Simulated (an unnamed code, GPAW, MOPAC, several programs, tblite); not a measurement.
Many methods on one cell: PtSeTe (Janus 2H monolayer)

PtSeTe as a Janus 2H monolayer, relaxed with r2SCAN in the unnamed code, was computed with several methods. The sheet's in-plane cell has a = 3.885 Å, b = 3.885 Å (γ = 120.0°), and its outermost atoms lie 2.79 Å apart along the normal. Around Pt lie 3 Te at 2.61 Å and 3 Se at 2.67 Å; around Se lie 3 Pt at 2.67 Å and 1 Te at 2.79 Å; around Te lie 3 Pt at 2.61 Å and 1 Se at 2.79 Å. No spin polarisation. The prototype was imposed, so other structures may be more stable.

```yaml
crystal:
  lattice:
    - [3.88512, 0.00000, 0.00000]
    - [-1.94256, 3.36462, 0.00000]
    - [0.00000, 0.00000, 30.77830]
  atoms:
    - { symbol: Pt, position: [0.33333, 0.66667, 0.29111] }
    - { symbol: Se, position: [0.66667, 0.33333, 0.33847] }
    - { symbol: Te, position: [0.66667, 0.33333, 0.24766] }
```
Two periodic directions, a and b.

Gaps and times are for a single point on this cell. Times are rough, from shared hosts (Arm Neoverse V1), and each method has its own mesh and cell size. PM7 (MOPAC) and PM6 (MOPAC): levels, charges or heat of formation failed a check of plausibility, so no values are given. PM6 (MOPAC), PM7 (MOPAC), GFN1-xTB (tblite), GFN2-xTB (tblite) treat a cluster of cells at its zone centre, which samples few k points: where these miss a band edge, the gap comes out too large for that reason alone. Gaps from k meshes are read at a limited set of points (mesh, symmetry points, PBE's band edges), so each method's own least gap may be somewhat smaller. xTB and the PM methods were fitted mostly to molecules, and can miss a solid's gap by electronvolts. Minimal bases can be far off for gaps. d marks a direct gap, i an indirect one (no mark: not told apart), a dash a value that wasn't computed or didn't pass its checks.

```tsv
method	kind	gap (eV)	atoms computed	processor time
GFN1-xTB (tblite)	tight binding	0.07	27	–
GFN2-xTB (tblite)	tight binding	0	27	–
PM7 (MOPAC)	semi-empirical	–	27	–
light PBE (260 eV and a coarse mesh)	light plane-wave	overlap 0.08	3	7.5 s
PBE/single zeta (GPAW)	small basis	overlap 0.06	3	–
PM6 (MOPAC)	semi-empirical	–	27	–
PBE	semilocal	overlap 0.08	3	30 s
r2SCAN	semilocal	0.03 i	3	77 s
```

With PBE the bands overlap or touch, or nearly. Semilocal functionals can close a real gap, so this doesn't show a metal; small gaps of other methods may in turn close between the points read or with spin-orbit coupling, and the solid may be a semimetal.

No spin-orbit coupling is included; it can move band edges with weight on the heavy atoms by tenths of an eV.
